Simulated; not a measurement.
A crystal relaxed with r2SCAN has space group Pm (No. 6) and a = 6.570 Å, b = 3.999 Å, c = 6.966 Å, β = 90.3°.

```csv
atom,site,x,y,z
Xx,1a,0.9944,0.0000,0.3327
P,1b,0.0034,0.5000,0.8378
P,1b,0.4975,0.5000,0.1791
P,1a,0.5056,0.0000,0.6520
In,1a,0.3275,0.0000,0.3309
In,1b,0.3890,0.5000,0.8348
In,1b,0.8908,0.5000,0.1982
In,1a,0.8918,0.0000,0.6345
```

The HSE06 gap is indirect, 0.06 eV (B–Γ (0.70 of the way from B) to Γ), below the direct gap of 0.21 eV at Γ. (This is within a few times the smearing of 0.02 eV, so the filling near the edges can be smeared.) With PBE the gap closes, the bands meeting at Γ–A (0.20 of the way from Γ). Meshes: HSE06 2×4×2, PBE 4×6×4.

Q: Which element is Xx?
A. Sb
B. N
C. Bi
D. As

A: B. Xx is N: an ordered 8-atom cell of In4P3N on the wurtzite lattice (Pm). N has 4 In at 2.19–2.31 Å; P has 4 In at 2.53–2.62 Å; P has 4 In at 2.50–2.59 Å; P has 4 In at 2.49–2.54 Å; In has 1 N at 2.19 Å and 3 P at 2.52–2.53 Å; In has 4 P at 2.49–2.53 Å; In has 2 N at 2.31 Å and 2 P at 2.59–2.62 Å; In has 1 N at 2.21 Å and 3 P at 2.54–2.56 Å.

All values are calculated for a non-magnetic cell, which may be hypothetical.

The runs are scalar-relativistic, without spin-orbit coupling.

Where an edge lies off the special points, it is a point of the mesh or the k point where a search put PBE's edge or least direct gap, reused for the other functionals, whose own edges may lie a little apart.

The meshes of the hybrids are coarse, so their gaps aren't converged to the digits shown.

Wall time of the runs with 8 atoms in the input: PBE band structure, 24 s; PBE relaxation, 75 s; r2SCAN relaxation, 91 s; HSE06 single point, 1.9 min. They ran on 4 threads of Arm Neoverse V1. Launch command: `dft run input.yaml --threads 4 --pin off --max-ram 6451MiB --backend cpu --events-out ev --progress --plain --runs-dir out`. The times give a sense of scale, and aren't a controlled comparison. The hosts were shared with other jobs. The program was a development build.
